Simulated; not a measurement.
# Ga9Sn4: reading a single point

```xyz
13
Lattice="9.5500 -0.1497 -0.0449 -0.1497 9.1929 0.1066 -0.0135 0.0320 2.8678" Properties=species:S:1:pos:R:3 pbc="T T T"
Sn    2.9594    7.5064    1.5492
Sn    1.6978    2.9717    1.4800
Sn    6.4495    1.5661    1.4038
Sn    7.7293    6.1861    1.4450
Ga    2.6992    5.1033    2.9064
Ga    4.0265    2.6817    2.8768
Ga    6.6408    4.0188    2.7992
Ga    5.2329    6.4254    2.8599
Ga    8.9963    1.8251    2.7949
Ga    1.8859    0.5573    0.0050
Ga    0.4429    7.2902    0.0939
Ga    4.6052    9.0751    0.0964
Ga   -0.0737    4.5838    0.0916
```

Single point with revPBE, no spin polarisation. Cutoff 420 eV, PAW datasets, 2×2×6 (shifted by 0, 0.5, 0 steps) k mesh, fermi-dirac filling (width 0.1295 eV).

- Stress: The pressure is 19.4 GPa (compression positive), so with the atoms held at these fractions the cell would first expand; the forces are large, so a full relaxation may end otherwise. The principal stresses 15.6, 20.2, 22.4 GPa differ, so its shape would change too.
- Forces: The largest is on Sn4: 1.37 eV/Å, components (-0.30, 1.33, -0.08). It makes 135° with the line to a nearest neighbour, Ga7 at 2.78 Å, pointing away from it.
- Formation energy: 0.45 eV an atom against the elements' usual phases (free molecules for gases, crystals otherwise, with no correction for O₂ or N₂), so at this geometry it isn't bound against them. Relaxing would lower it.
- Electronic structure: It is a metal, with about 5.4 states/eV a cell as the mean within 0.25 eV of the Fermi level, mostly Ga p (47 %), Sn p (23 %) and Ga s (19 %).
- Contacts: Ga–Ga at 2.68 Å: least valence density 0.28 e/Å³ and ELF 0.48 there. Sn–Ga at 2.69 Å: least valence density 0.31 e/Å³ and ELF 0.40 there. Sn–Sn at 2.87 Å: least valence density 0.29 e/Å³ and ELF 0.39 there. Both are smooth PAW fields, read partly inside the augmentation spheres.

Origin: a cell with a point defect, so it need not be a known compound. Caveats: the k mesh is coarse if the cell is a metal; forces of this functional can be a tenth off on these datasets; atoms or cell far from equilibrium.

The run behind this (13 atoms in its input) needed 64 s (wall time) on 2 threads of Arm Neoverse N1. Launch command: `dft run input.yaml --threads 2 --pin off --max-ram 2560MiB --backend cpu --events-out ev --progress --plain --runs-dir out`. The host was shared, so the time is rough. The program was a development build.
